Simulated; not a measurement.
All numbers below come from an electronic-structure code, DFT PBE, scalar-relativistic, plane waves, PAW. All cells share a 420 eV cutoff and Γ-centred k meshes spaced at most about 0.3 Å⁻¹ (about 0.25 or finer for metals, 2π included). No spin polarisation.

All energies are static (0 K, no zero-point motion).

Question: Which of these relaxed structures of ZnCdSe4S2 is the lowest in energy?
A.

Space group P3m1 (No. 156). a = 4.131 Å, b = 4.131 Å, c = 12.729 Å, α = 90.00°, β = 90.00°, γ = 120.00°
```json
{"atom": "Zn", "site": "1b", "symmetry": "3m.", "x": "0.3333", "y": "0.6667", "z": "0.2567"}
{"atom": "Cd", "site": "1a", "symmetry": "3m.", "x": "0.0000", "y": "0.0000", "z": "0.0035"}
{"atom": "Se", "site": "1c", "symmetry": "3m.", "x": "0.6667", "y": "0.3333", "z": "0.9094"}
{"atom": "Se", "site": "1a", "symmetry": "3m.", "x": "0.0000", "y": "0.0000", "z": "0.6445"}
{"atom": "Se", "site": "1b", "symmetry": "3m.", "x": "0.3333", "y": "0.6667", "z": "0.7495"}
{"atom": "Se", "site": "1c", "symmetry": "3m.", "x": "0.6667", "y": "0.3333", "z": "0.5275"}
{"atom": "S", "site": "1b", "symmetry": "3m.", "x": "0.3333", "y": "0.6667", "z": "0.4427"}
{"atom": "S", "site": "1a", "symmetry": "3m.", "x": "0.0000", "y": "0.0000", "z": "0.2062"}
```

B.

Space group P-4m2 (No. 115). a = 4.446 Å, b = 4.446 Å, c = 12.360 Å, α = 90.00°, β = 90.00°, γ = 90.00°
| atom | site | symmetry | x | y | z |
| --- | --- | --- | --- | --- | --- |
| Zn | 1a | -4m2 | 0.0000 | 0.0000 | 0.0000 |
| Cd | 1b | -4m2 | 0.5000 | 0.5000 | 0.0000 |
| Se | 2g | 2mm. | 0.0000 | 0.5000 | 0.1194 |
| Se | 2f | 2mm. | 0.5000 | 0.5000 | 0.5877 |
| S | 2e | 2mm. | 0.0000 | 0.0000 | 0.5767 |

C.

Space group Pm (No. 6). a = 6.484 Å, b = 3.870 Å, c = 8.757 Å, α = 90.00°, β = 94.82°, γ = 90.00°
| atom | site | symmetry | x | y | z |
| --- | --- | --- | --- | --- | --- |
| Zn | 1a | m | 0.1584 | 0.0000 | 0.5080 |
| Cd | 1b | m | 0.6810 | 0.5000 | 0.4494 |
| Se | 1a | m | 0.6769 | 0.0000 | 0.1878 |
| Se | 1a | m | 0.0020 | 0.0000 | 0.1073 |
| Se | 1b | m | 0.3392 | 0.5000 | 0.8394 |
| Se | 1b | m | 0.0096 | 0.5000 | 0.8863 |
| S | 1a | m | 0.8473 | 0.0000 | 0.6129 |
| S | 1b | m | 0.2855 | 0.5000 | 0.4089 |

D.

Space group P-4 (No. 81). a = 7.048 Å, b = 7.048 Å, c = 4.735 Å, α = 90.00°, β = 90.00°, γ = 90.00°
| atom | site | symmetry | x | y | z |
| --- | --- | --- | --- | --- | --- |
| Zn | 1a | -4.. | 0.0000 | 0.0000 | 0.0000 |
| Cd | 1c | -4.. | 0.5000 | 0.5000 | 0.0000 |
| Se | 4h | 1 | 0.1769 | 0.6946 | 0.1370 |
| S | 2g | 2.. | 0.0000 | 0.5000 | 0.8695 |

Answer: C. The next of these, B, lies 18 meV/atom higher. Counting S or Se atoms around Cd and Zn (for each partner element, those within 1.25 times its shortest distance or 1.15 times the sum of covalent radii, where it is the nearest in units of that sum or under 1.3): C has Zn 3, Cd 5; B has Zn 4, Cd 4; D has Zn 4, Cd 4; A has Zn 4, Cd 4. C holds Se–Se pairs (shortest 2.21 Å); B holds Se–Se pairs (shortest 2.17 Å) and S–S pairs (shortest 1.90 Å) (bonds between like non-metal atoms; other contacts aren't counted). All come from invented guesses.

The k mesh leaves some 4 meV/atom of noise in the energy of each metallic cell. No dispersion correction is applied, so the spacing and binding between layers, chains or molecules are poorly described (Pm, P-4m2, P-4, P3m1), and this can change margins and order among such cells. Cells relaxed within their symmetry can be saddle points. Some candidate types were left out of the draw beforehand, so a known form may be missing.
